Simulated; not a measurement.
The calculation used DFT PBE, scalar-relativistic, plane waves, PAW. All cells share a 420 eV cutoff and Γ-centred k meshes spaced at most about 0.3 Å⁻¹ (about 0.25 or finer for metals, 2π included). Spin is collinear in cells that carry moments; the others ran without spin or lost their moments.

These are static total energies at zero pressure.

Compare these two cells of Ti2Te2S, each relaxed at this level.

A. (parallel moments up to 0.4 μB)

```yaml
crystal:
  lattice:
    - [-1.80782, 2.80396, 5.81331]
    - [1.80782, -2.80396, 5.81331]
    - [1.80782, 2.80396, -5.81331]
  atoms:
    - { symbol: Ti, position: [0.36548, 0.36548, 0.00000] }
    - { symbol: Ti, position: [0.63452, 0.63452, 0.00000] }
    - { symbol: Te, position: [0.82420, 0.32420, 0.50000] }
    - { symbol: Te, position: [0.17580, 0.67580, 0.50000] }
    - { symbol: S, position: [0.50000, 0.00000, 0.50000] }
```

B. (no moments)

```yaml
crystal:
  lattice:
    - [1.78416, 1.03008, 10.77800]
    - [-1.78416, 1.03008, 10.77800]
    - [0.00000, -2.06017, 10.77800]
  atoms:
    - { symbol: Ti, position: [0.62442, 0.62442, 0.62442] }
    - { symbol: Ti, position: [0.37558, 0.37558, 0.37558] }
    - { symbol: Te, position: [0.10087, 0.10087, 0.10087] }
    - { symbol: Te, position: [0.89913, 0.89913, 0.89913] }
    - { symbol: S, position: [0.00000, 0.00000, 0.00000] }
```

Question: Which form is favoured at zero pressure, and by what margin per atom?

Answer: B is lower, by 34 meV/atom. A has space group Immm (No. 71), 23.6 Å³/atom and no gap on its mesh; B has space group R-3m (No. 166), 23.8 Å³/atom and no gap. Their magnetic states differ too. In A, Ti has 2 S at 2.39 Å and 4 Te at 2.84–2.85 Å; Te has 4 Ti at 2.84–2.85 Å; around S lie 4 Ti at 2.39 Å. In B, Ti is surrounded by 3 S at 2.47 Å and 3 Te at 2.80 Å; around Te lie 3 Ti at 2.80 Å, 1 S at 3.26 Å and 6 Te at 3.57 Å; S has 6 Ti at 2.47 Å and 2 Te at 3.26 Å. Both come from invented guesses. The lowest form computed isn't among them: it has space group P-3m1 (No. 164), 23.1 Å³/atom and lies 92 meV/atom below the best shown.

No dispersion correction is applied, so the spacing and binding between layers, chains or molecules are poorly described (R-3m), and this can change margins and order among such cells. Spin–orbit coupling, which can matter for Te, is left out. The magnetic state reached may not be the lowest. Cells relaxed within their symmetry can be saddle points. Some types were kept out of the candidates beforehand, so the set may lack a known form.
